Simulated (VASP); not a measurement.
# CrO₂: spin-polarised run without U

CrO₂, R-3m (no. 166), 6 atoms in the cell. LDA; PAW potentials Cr_pv, O (LDA set).

Form of DFT+U: none; U: none; Moments started: antiparallel.

## Input

INCAR:
```
SYSTEM = CrO2
PREC = Accurate ; ENCUT = 520
EDIFF = 1E-6 ; NELM = 200
ALGO = Normal ; ISMEAR = 0
SIGMA = 0.05 ; LREAL = .False.
LASPH = .True. ; LMAXMIX = 4
LORBIT = 11 ; LWAVE = .False.
LCHARG = .False. ; GGA = CA
VOSKOWN = 1 ; ISPIN = 2
MAGMOM = 4 -4 0 0 0 0 ; ISIF = 2
AMIX = 0.2 ; BMIX = 1E-4
AMIX_MAG = 0.8 ; BMIX_MAG = 1E-4
```

KPOINTS:
```
k-points
0
Gamma
  8 8 5
```

POSCAR:
```
CrO2
1.0
    2.9799359938      0.0000000000      0.0000000000
   -1.4899679969     -0.8602334241     -4.7899538005
    0.0000000000      5.1614005446      0.0000000000
Cr O
2 4
Direct
    0.2500000000      0.5000000000      0.7500000000
    0.7500000000      0.5000000000      0.2500000000
    0.6536230000      0.3072460000      0.8845410000
    0.1536230000      0.3072460000      0.3845410000
    0.8463770000      0.6927540000      0.6154590000
    0.3463770000      0.6927540000      0.1154590000
```

Commands:
```
cat potpaw_LDA.64/Cr_pv/POTCAR potpaw_LDA.64/O/POTCAR > POTCAR
mpirun -np 4 vasp_std > vasp.out
```

## Result

- Gap (eV): 0.00
- Largest site moment (muB): 1.89

The moments started antiparallel.

Limits: The cell is the same for all forms and was relaxed for none; one set of starting moments was run, so another spin state or magnetic order may lie lower; functionals without U often close the gap of such magnetic crystals.

VASP 6.6.1 took 69 s on 4 cores (Intel Xeon 6975P-C (Granite Rapids)), a shared host.
